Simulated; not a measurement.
An input:

```yaml
crystal:
  lattice:
    - [2.7968184321, 0.0, 0.0]
    - [-1.3984092161, 2.4221158119, 0.0]
    - [0.0, 0.0, 9.8683240543]
  atoms:
    - { symbol: W, position: [1.0, 1.0, 1.0] }
    - { symbol: W, position: [1.0, 1.0, 0.5] }
    - { symbol: W, position: [0.3333333333, 0.6666666667, 0.25] }
    - { symbol: W, position: [0.6666666667, 0.3333333333, 0.75] }
hamiltonian:
  xc: rpbe
  pseudopotentials:
    kind: paw
    paw:
      W: "pseudopotentials/W.paw"
basis:
  ecutwfc: 420
  fft_grid_basis: typed
kpoints:
  mp_grid: { grid: [17, 17, 5], shift: [0, 0, 0] }
magnetization:
  spin_polarized: false
scf:
  occupations: { method: fermi_dirac, width: 0.1 }
```

Terminal output

```
Engine: dft, aarch64-unknown-linux-gnu
Pseudopotentials: kind: paw
Pseudopotential: W, paw, valence charge 14, recommended cutoff 420 eV (normal) 
Functional definition: RPBE
  parameter kappa = 0.804
  parameter beta = 0.06672455060314922
  exchange = rpbe_x(kappa = kappa, mu = beta*pi^2/3)
  correlation = pbe_c(beta = beta)
Crystal: 4 atoms, lattice volume = 66.850 Å³
Basis set: ecut = 420 eV, 1317 PW (Γ)
Bands: 34, of which v1, the nominal top of the filled ones, is band 28 counted from 1 (27 counted from 0)
Symmetry: 24 space group operations
Space group: P63/mmc (ITA 194), of the structure as read, at distance tolerance 4.1e-5 Å
k-points: 99 of 1445
Non-local potential: W, projectors of the file, l = 0: 3, l = 1: 2, l = 2: 2, l = 3: 1
PAW form: soft (Blöchl's): semilocal exchange-correlation on the pseudo side does not see the compensation charge
PAW frozen core: W, regenerated for the run's functional, and the local potential with it (the file was generated under x = pbe(κ = 0.804, μ = 0.2195149727645171), c = pbe(β = 0.06672455060314922))
PAW one-centre angular grid: W, 590 points (default); XC on 64 Gauss nodes
Initial density: superposition of atomic densities (neutral atoms: chi_scale 0, normalization atom), corrected by the library's trained network
Initial wavefunctions: pseudopotential atomic-orbital guess
Functional: x = rpbe, c = pbe(β = 0.06672455060314922)
SCF iter   1: F=—  HF=-41588.386018 eV  |F-HF|=—  |Δ(HF+E_count)|=         —  Δρ=5.82e-3  dr2=2.15e-2  ethr=1.77e-3  ⟨swp⟩=4.8  Hψ=13179  notcnv=0
SCF iter   2: F=—  HF=-41588.382995 eV  |F-HF|=—  |Δ(HF+E_count)|=   3.02e-3  Δρ=3.48e-3  dr2=7.45e-3  ethr=3.84e-5  ⟨swp⟩=1.0  Hψ=4158  notcnv=0
SCF iter   3: F=—  HF=-41588.381411 eV  |F-HF|=—  |Δ(HF+E_count)|=   1.58e-3  Δρ=4.68e-4  dr2=1.36e-4  ethr=1.33e-5  ⟨swp⟩=2.0  Hψ=4500  notcnv=0
SCF iter   4: F=—  HF=-41588.381384 eV  |F-HF|=—  |Δ(HF+E_count)|=   2.66e-5  Δρ=7.67e-5  dr2=2.39e-6  ethr=2.43e-7  ⟨swp⟩=2.4  Hψ=4991  notcnv=0
SCF iter   5: F=—  HF=-41588.381382 eV  |F-HF|=—  |Δ(HF+E_count)|=   2.15e-6  Δρ=1.66e-5  dr2=1.18e-7  ethr=4.27e-9  ⟨swp⟩=2.3  Hψ=5275  notcnv=0
SCF iter   6: F=-41588.381382 eV  HF=-41588.381382 eV  |F-HF|=1.46e-11  |Δ(HF+E_count)|=   1.59e-8  Δρ=2.52e-6  dr2=2.94e-9  ethr=1.79e-10  ⟨swp⟩=2.0  Hψ=6551  notcnv=0
SCF 1 converged in 6 iterations: F = -41588.381382 eV  dr2 = 2.94e-9
SCF converged after 6 iterations
Free energy (F): -41588.381382 eV
Harris-Foulkes:  -41588.381382 eV  (|F-HF|=1.46e-11)
Internal energy: -41588.247065 eV  (E = F + TS)
E sigma→0 (E₀):  -41588.314223 eV
Entropy (-TS):   -0.134317 eV (-33.579 meV/atom)
Fermi energy:    21.035978 eV
--- Per-component energies (eV) ---
  E_band       = -388.368706
  E_kinetic    = 1794.212698
  E_local      = -2555.810558  (includes V_loc(G=0)·N_el)
  E_nonlocal   = -0.425262
  E_hartree    = 910.354612
  E_xc         = -1066.350313
  E_vxc        = -951.047966  (∫ρ·V_xc dr)
  E_paw        = -34299.270082  (= ΣΔE_a)
  E_vpaw       = -496.006242  (= ΣTr[D̂ρ^β])
  E_aug_tail   = -0.000246  (compensation charges beyond the density's cutoff)
  E_ewald      = -6370.887617
  E_core_change = -0.070297  (= ΣΔE_core)
  E_smearing   = -0.134317  (= −TS)
  E_closure    = 0.000000  (closes the sum)
  Σ components = -41588.381382   (vs F -41588.381382, Δ=0.00e0)
```

Launched by

```sh
dft run input.yaml --threads 2 --pin off --max-ram 5120MiB --backend cpu --events-out ev --progress --plain --runs-dir out
```

On 2 threads of Arm Neoverse V1 (shared host) this took about 4 s of wall time and 7.7 s of CPU time.
